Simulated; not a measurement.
## LuBO3: relaxation

Run with:

```bash
dft run input.yaml --threads 2 --pin off --max-ram 3584MiB --backend cpu --events-out ev --progress --plain --runs-dir out
```

The input file (plane waves):

```yaml
crystal:
  lattice:
    - [1.998684, 3.461822, 0.0]
    - [-1.998684, 3.461822, 0.0]
    - [0.0, 0.0, 8.345578]
  atoms:
    - { symbol: O, position: [0.148, 0.148, 0.25] }
    - { symbol: O, position: [0.852, 0.296, 0.75] }
    - { symbol: O, position: [0.704, 0.148, 0.25] }
    - { symbol: O, position: [0.852, 0.852, 0.75] }
    - { symbol: O, position: [0.148, 0.704, 0.25] }
    - { symbol: O, position: [0.296, 0.852, 0.75] }
    - { symbol: B, position: [0.3333, 0.3334, 0.25] }
    - { symbol: B, position: [0.6666, 0.6667, 0.75] }
    - { symbol: Lu, position: [0.0, 0.0, 0.0] }
    - { symbol: Lu, position: [0.0, 0.0, 0.5] }
  symmetry: { tolerance: 0.0003 }
kpoints:
  mp_grid: { grid: [9, 9, 4], shift: [0, 0, 0] }
magnetization:
  spin_polarized: false
scf:
  occupations: { method: fermi_dirac, width: 0.0216 }
  lower_state_search: "off"
hamiltonian:
  pseudopotentials: { kind: paw }
  xc: pbe
basis:
  ecutwfc: 420
  fft_grid_basis: typed
relax:
  max_steps: 60
  cell: { p_target: 20.0 }
  f_tol: 0.03
output:
  forces: true
  stress: true
  eigenvalues: true
  bader: true
  populations: true
  elf: true
  write_potential: true
  volumetric_format: npy
  dos:
    e_range: [-12, 8]
    de: 0.05
    projected: { site_lists: { B: [B], Lu: [Lu], O: [O] } }
checkpoint:
  read: saved_state
```

Origin of the cell: a known structure type with other elements, at an estimated volume, so it need not be a known compound.

The saved state is a converged single point of the same cell.

Steps («new basis» is an SCF on plane waves selected anew at the same cell):

```tsv
step	ΔH (meV/atom)	max force component (eV/Å)	P (GPa)	volume (Å³)	SCF iterations	step was
1	0.0	5.929	56.15	115.49	7	accepted
2	-664.5	2.476	37.53	122.76	8	accepted
3	-1112.2	1.172	32.57	123.99	8	accepted
4	-1468.9	0.355	30.51	123.60	8	accepted
5	-1735.2	0.284	29.67	122.48	9	accepted
6	-1907.2	0.322	27.02	122.13	8	accepted
7	-1959.4	0.222	22.37	122.58	7	accepted
8	-1956.9	0.251	16.23	125.40	8	rejected
9	-1960.1	0.027	20.07	123.53	11	accepted
10	-1960.1	0.010	19.97	123.56	5	accepted
11	-2093.1	0.312	29.94	123.56	10	new basis
12	-2129.0	0.094	23.77	126.59	8	accepted
13	-2130.0	0.453	17.18	129.97	8	accepted
14	-2133.0	0.032	19.85	128.66	7	accepted
15	-2133.1	0.000	20.00	128.58	6	accepted
16	-2136.6	0.000	20.16	128.58	8	new basis
17	-2136.6	0.002	19.99	128.65	5	accepted
18	-2136.7	0.002	19.99	128.65	6	new basis
```

Before:

Space group P6_3/mmc (No. 194); the run's cell has a = 3.997 Å, b = 3.997 Å, c = 8.346 Å, α = 90.00°, β = 90.00°, γ = 60.00°. Shortest distances: B–O 1.28 Å, O–O 1.77 Å, Lu–O 2.32 Å, B–Lu 3.11 Å.

The relaxed structure.

Space group P6_3/mmc (No. 194); the run's cell has a = 5.019 Å, b = 5.019 Å, c = 5.897 Å, α = 90.00°, β = 90.00°, γ = 60.00°. Shortest distances: B–O 1.35 Å, Lu–O 2.14 Å, O–O 2.33 Å, Lu–Lu 2.95 Å, B–Lu 3.25 Å.

```yaml
crystal:
  lattice:
    - [2.50961, 4.34677, 0.00000]
    - [-2.50961, 4.34677, 0.00000]
    - [0.00000, 0.00000, 5.89672]
  atoms:
    - { symbol: O, position: [0.17830, 0.17830, 0.25000] }
    - { symbol: O, position: [0.82170, 0.35660, 0.75000] }
    - { symbol: O, position: [0.64340, 0.17830, 0.25000] }
    - { symbol: O, position: [0.82170, 0.82170, 0.75000] }
    - { symbol: O, position: [0.17830, 0.64340, 0.25000] }
    - { symbol: O, position: [0.35660, 0.82170, 0.75000] }
    - { symbol: B, position: [0.33333, 0.33333, 0.25000] }
    - { symbol: B, position: [0.66667, 0.66667, 0.75000] }
    - { symbol: Lu, position: [0.00000, 0.00000, 0.00000] }
    - { symbol: Lu, position: [0.00000, 0.00000, 0.50000] }
```

```
Enthalpy lowered by     : 2136.7 meV/atom
Volume change           : 11.40 %
Final pressure          : 19.99 GPa
Relaxation steps listed : 18
```

Caveats: no dispersion correction, so spacings can come out too large where layers or molecules are weakly bound; no spin-orbit coupling, though heavy elements are present; the given cell is far from equilibrium, with atoms too close or a volume far off; the relaxation held the start's symmetry, so the end may be a saddle point.

The run took 4.7 min on 2 threads of AMD EPYC 7R43 64-Core Processor (Zen 3) (shared host), peak memory 0.64 GiB, from a saved density.
